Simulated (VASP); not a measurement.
# Mg2Si in VASP: a series of runs, part 2 of 2

VASP 6.6.1. The steps go on from the part before.

## Step 3: Work function, PBE

INCAR

```
PREC = Accurate
ENCUT = 520
EDIFF = 1E-6
ISMEAR = 0
SIGMA = 0.03
LREAL = False
LASPH = True
NELM = 100
ALGO = Normal
ISIF = 2
LWAVE = False
LCHARG = True
LDIPOL = True
IDIPOL = 3
DIPOL = 0.5 0.5 0.500
GGA = PE
LVHAR = True
LVACPOTAV = True
KPAR = 2
```

KPOINTS

```
Automatic mesh
0
Gamma
  7 7 1
```

POSCAR

```
Mg2Si                                   
1.0
    4.4967607000      0.0000000000      0.0000000000
   -2.2483804000      3.8943090000      0.0000000000
    0.0000000000      0.0000000000     19.5073436400
  Mg              Si            
     4     2
Direct
     0.0000000000000000    0.0000000000000000    0.3691145077212841
     0.3333330000000032    0.6666669999999968    0.4552533478779769
     0.6666669999999968    0.3333330000000032    0.5447466521220230
     0.0000000000000000    0.0000000000000000    0.6308854922787160
     0.6666669999999968    0.3333330000000032    0.4024056284987141
     0.3333330000000032    0.6666669999999968    0.5975943715012858
```

Potentials or basis: VASP PAW PBE potentials, release 64 (Mg, Si).

Run with:

```sh
$ cat potpaw_PBE.64/Mg/POTCAR potpaw_PBE.64/Si/POTCAR > POTCAR
$ mpirun -np 2 vasp_std > vasp.out
```

OUTCAR:

```text
PREC = Accurate
   ENCUT = 520
   EDIFF = 1E-6
   ISMEAR = 0
   LREAL = False
   LASPH = True
   NELM = 100
   ISIF = 2
   GGA = PE

 ion  position               nearest neighbor table
   1  0.000  0.000  0.369-   5 2.68   5 2.68   5 2.68   2 3.09   2 3.09   2 3.09
   2  0.333  0.667  0.455-   6 2.78   5 2.79   5 2.79   5 2.79   1 3.09   1 3.09   1 3.09   3 3.13
                             3 3.13   3 3.13
   3  0.667  0.333  0.545-   5 2.78   6 2.79   6 2.79   6 2.79   4 3.09   4 3.09   4 3.09   2 3.13
                             2 3.13   2 3.13
   4  0.000  0.000  0.631-   6 2.68   6 2.68   6 2.68   3 3.09   3 3.09   3 3.09
   5  0.667  0.333  0.402-   1 2.68   1 2.68   1 2.68   3 2.78   2 2.79   2 2.79   2 2.79
   6  0.333  0.667  0.598-   4 2.68   4 2.68   4 2.68   2 2.78   3 2.79   3 2.79   3 2.79

  LATTYP: Found a hexagonal cell.
 ALAT       =     4.4967607000
[... 314 lines left out ...]
  external PRESSURE =      -3.0972441 kB  Pullay stress =       0.0000000 kB

 VOLUME and BASIS-vectors are now :
 -----------------------------------------------------------------------------
  energy-cutoff  :      520.00
  volume of cell :      341.61
      direct lattice vectors                 reciprocal lattice vectors
     4.496760700  0.000000000  0.000000000     0.222382303  0.128392485  0.000000000
    -2.248380400  3.894309000  0.000000000     0.000000000  0.256784965  0.000000000
     0.000000000  0.000000000 19.507343640     0.000000000  0.000000000  0.051262746

 POSITION                                       TOTAL-FORCE (eV/Angst)
 -----------------------------------------------------------------------------------
      0.00000      0.00000      7.20044        -0.000000      0.000000     -0.004178
     -0.00000      2.59621      8.88078        -0.000000      0.000000     -0.009473
      2.24838      1.29810     10.62656         0.000000     -0.000000      0.009473
      0.00000      0.00000     12.30690         0.000000     -0.000000      0.004178
      2.24838      1.29810      7.84986         0.000000      0.000000      0.001296
     -0.00000      2.59621     11.65748        -0.000000      0.000000     -0.001296
 -----------------------------------------------------------------------------------
    total drift:                               -0.000000     -0.000000      0.000000

  FREE ENERGIE OF THE ION-ELECTRON SYSTEM (eV)
  ---------------------------------------------------
  free  energy   TOTEN  =       -16.5072814568 eV

  energy  without entropy=      -16.5072814568  energy(sigma->0) =      -16.50728146

 vacuum level on the upper side and lower side of the slab         2.610         2.610
```

OSZICAR:

```text
N       E                     dE             d eps       ncg     rms          rms(c)
DAV:   1     0.600760134131E+02    0.60076E+02   -0.43398E+03   192   0.880E+02
DAV:   2    -0.119947432546E+02   -0.72071E+02   -0.68188E+02   336   0.132E+02
DAV:   3    -0.181195530404E+02   -0.61248E+01   -0.60539E+01   240   0.386E+01
[... 13 lines left out ...]
DAV:  17    -0.165071948867E+02   -0.11914E-03   -0.86661E-06   224   0.121E-02    0.470E-03
DAV:  18    -0.165072672204E+02   -0.72334E-04   -0.94045E-06   208   0.873E-03    0.193E-03
DAV:  19    -0.165072795477E+02   -0.12327E-04   -0.14005E-06   188   0.359E-03    0.506E-04
DAV:  20    -0.165072809829E+02   -0.14352E-05   -0.85832E-08   160   0.143E-03    0.150E-04
DAV:  21    -0.165072814568E+02   -0.47388E-06   -0.43258E-08   136   0.772E-04
   1 F= -.16507281E+02 E0= -.16507281E+02  d E =-.746646E-16
```

Wall time 77 s (2 MPI ranks of AMD EPYC 7R43 (Zen 3), shared host); peak memory 0.41 GiB.

Results:

* Free energy: -16.5073 eV
* Largest force: 0.009 eV/Å
* Band gap on the k mesh: 0.80 eV, indirect (least direct gap 1.29 eV)
* Ionisation potential of the upper face: 3.44 eV

Forces on the atoms (eV/Å):
```
Mg   0.000  0.000 -0.004
Mg   0.000  0.000 -0.009
Mg   0.000  0.000  0.009
Mg   0.000  0.000  0.004
Si   0.000  0.000  0.001
Si   0.000  0.000 -0.001
```

Levels at points of the mesh, in eV from the valence-band top:
```
           k point  band 6  band 7  band 8  band 9  band 10  band 11
(0.00, 0.00, 0.00)   -0.32    0.00    0.00    1.29     1.89     2.43
```
